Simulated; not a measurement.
# Migration: Cu started in the widest void in zincblende BeS, 65 atoms, charge +1

The calculation used DFT, PBEsol, PAW, plane waves.

Command:

```sh
dft run in.yaml --threads 8 --pin off --max-ram 118750MiB --runs-dir r --events-out ev --progress --plain --backend cuda --devices 0,
```

The input less its lattice and atoms:

```yaml
crystal:
  symmetry: { detect: false }
kpoints:
  mp_grid: { grid: [1, 1, 1], shift: [0.25, 0.25, 0.25] }
hamiltonian:
  xc: pbesol
total_charge: 1
scf:
  occupations: { method: fermi_dirac, width: 0.01 }
neb:
  images: 5
  f_tol: 0.06
  max_iterations: 90
  relax_end_points: true
```

First end, relaxed:

```
Be S Cu
1.0
     9.67599    0.00000    0.00000
     0.00000    9.67599    0.00000
     0.00000    0.00000    9.67599
Be S Cu
32 32 1
Direct
  0.99919 0.99944 0.99877
  0.99836 0.99862 0.49880
  0.99836 0.49948 0.99794
  0.99839 0.50188 0.50119
  0.49924 0.99860 0.99791
  0.50163 0.99866 0.50119
  0.50162 0.50188 0.99795
  0.50860 0.50894 0.50818
  0.24750 0.24776 0.99744
  0.24171 0.24203 0.50671
  0.25011 0.75135 0.99792
  0.24792 0.75164 0.50136
  0.75111 0.25037 0.99789
  0.75136 0.24819 0.50134
  0.75010 0.75034 0.99904
  0.75149 0.75175 0.49897
  0.24750 0.99813 0.24709
  0.25011 0.99858 0.75068
  0.24175 0.50734 0.24138
  0.24792 0.50203 0.75095
  0.75112 0.99857 0.24969
  0.75010 0.99973 0.74967
  0.75136 0.50202 0.24750
  0.75149 0.49964 0.75105
  0.99785 0.24778 0.24710
  0.99833 0.25037 0.75067
  0.99834 0.75134 0.24969
  0.99947 0.75035 0.74967
  0.50710 0.24194 0.24119
  0.50176 0.24819 0.75093
  0.50177 0.75163 0.24751
  0.49939 0.75175 0.75105
  0.12445 0.12472 0.12404
  0.12151 0.12175 0.62814
  0.12152 0.62879 0.12109
  0.12481 0.62565 0.62497
  0.62860 0.12172 0.12105
  0.62539 0.12507 0.62497
  0.62538 0.62565 0.12439
  0.62939 0.62964 0.62897
  0.37465 0.37491 0.12132
  0.37554 0.37583 0.62794
  0.37507 0.87520 0.12432
  0.37517 0.87546 0.62496
  0.87493 0.37533 0.12430
  0.87520 0.37541 0.62496
  0.87502 0.87526 0.12446
  0.87524 0.87549 0.62493
  0.37465 0.12200 0.37423
  0.37508 0.12499 0.87451
  0.37554 0.62861 0.37513
  0.37516 0.62565 0.87476
  0.87493 0.12498 0.37466
  0.87502 0.12514 0.87459
  0.87519 0.62564 0.37473
  0.87524 0.62561 0.87480
  0.12175 0.37491 0.37425
  0.12473 0.37533 0.87450
  0.12473 0.87519 0.37466
  0.12490 0.87527 0.87460
  0.62836 0.37581 0.37511
  0.62539 0.37541 0.87476
  0.62539 0.87544 0.37473
  0.62536 0.87548 0.87480
  0.37618 0.37605 0.37552
```

The last end differs by the jump below and was relaxed too.

Atom 65 (Cu) jumps. The converged band:

| image | path length (Å) | energy (eV) | x of the mover (Å) | y (Å) | z (Å) |
| --- | --- | --- | --- | --- | --- |
| 0 | 0.00 | 0.000 | 3.640 | 3.639 | 3.634 |
| 1 | 0.40 | 0.074 | 3.423 | 3.838 | 3.831 |
| 2 | 0.81 | 0.220 | 3.196 | 4.056 | 4.050 |
| 3 | 1.21 | 0.307 | 2.964 | 4.280 | 4.274 |
| 4 | 1.56 | 0.231 | 2.766 | 4.473 | 4.466 |
| 5 | 1.91 | 0.050 | 2.571 | 4.662 | 4.655 |
| 6 | 2.25 | -0.045 | 2.401 | 4.822 | 4.815 |

Highest image (3):

```xyz
65
Lattice="9.6760 0.0000 0.0000 0.0000 9.6760 0.0000 0.0000 0.0000 9.6760" Properties=species:S:1:pos:R:3 pbc="T T T"
Be    9.6681    9.6600    9.6534
Be    9.6563    9.6653    4.8280
Be    9.6563    4.8346    9.6587
Be    9.6228    4.8457    4.8391
Be    4.8404    0.0074    0.0008
Be    4.8428    9.6652    4.8348
Be    4.8428    4.8414    9.6587
Be    4.9980    4.8967    4.8900
Be    2.4130    2.4116    9.6562
Be    2.3609    2.2560    4.8733
Be    2.4202    7.2761    9.6593
Be    2.4114    7.3099    4.8444
Be    7.2463    2.4118    9.6749
Be    7.2661    2.4142    4.8345
Be    7.2697    7.2615    9.6562
Be    7.2686    7.2776    4.8293
Be    2.4130    9.6628    2.4051
Be    2.4202    9.6658    7.2695
Be    2.3610    4.8799    2.2495
Be    2.4114    4.8510    7.3033
Be    7.2463    0.0055    2.4052
Be    7.2697    9.6628    7.2549
Be    7.2661    4.8411    2.4076
Be    7.2686    4.8358    7.2710
Be    9.6136    2.3272    2.3206
Be    9.6531    2.4257    7.2723
Be    9.6531    7.2788    2.4191
Be    0.0071    7.2490    7.2424
Be    4.8267    2.4308    2.4242
Be    4.9180    2.3370    7.2997
Be    4.9180    7.3062    2.3304
Be    4.8338    7.2814    7.2749
S     1.2191    1.1855    1.1790
S     1.1675    1.1778    6.0878
S     1.1675    6.0944    1.1712
S     1.2293    6.0323    6.0258
S     6.0344    1.2261    1.2196
S     6.0731    1.1888    6.0337
S     6.0731    6.0403    1.1822
S     6.0914    6.0993    6.0927
S     3.6241    3.6349    1.1891
S     3.6865    3.6030    6.1801
S     3.6341    8.4770    1.1965
S     3.6332    8.4827    6.0570
S     8.4557    3.6271    1.1938
S     8.4576    3.6302    6.0547
S     8.4592    8.4779    1.2027
S     8.4782    8.4619    6.0453
S     3.6241    1.1957    3.6284
S     3.6341    1.2031    8.4704
S     3.6864    6.1867    3.5964
S     3.6332    6.0636    8.4762
S     8.4557    1.2003    3.6205
S     8.4592    1.2093    8.4713
S     8.4576    6.0613    3.6236
S     8.4782    6.0519    8.4554
S     1.0639    3.5768    3.5702
S     1.2015    3.6314    8.4730
S     1.2015    8.4795    3.6248
S     1.2103    8.4601    8.4536
S     6.0633    3.6399    3.6333
S     6.0579    3.6275    8.4711
S     6.0579    8.4776    3.6210
S     6.0537    8.4806    8.4740
Cu    2.9644    4.2800    4.2735
```

Task: What are the barriers forward and back?

Result: 0.307 eV forward and 0.353 eV back, at the single k point (¼, ¼, ¼) without its symmetry partners and without charge corrections. The two differ because the ends are different sites or relaxed into different distortions; from the lower end the barrier is the larger one. The one k point singles out an axis, so the ends can be distorted along it and jumps that symmetry makes equal can differ. The highest image climbed; that it is a first-order saddle isn't proved.

Time: 28 s of wall time on one NVIDIA GB300 with 8 processor threads, on a host shared with other runs; peak host memory 2.5 GiB.
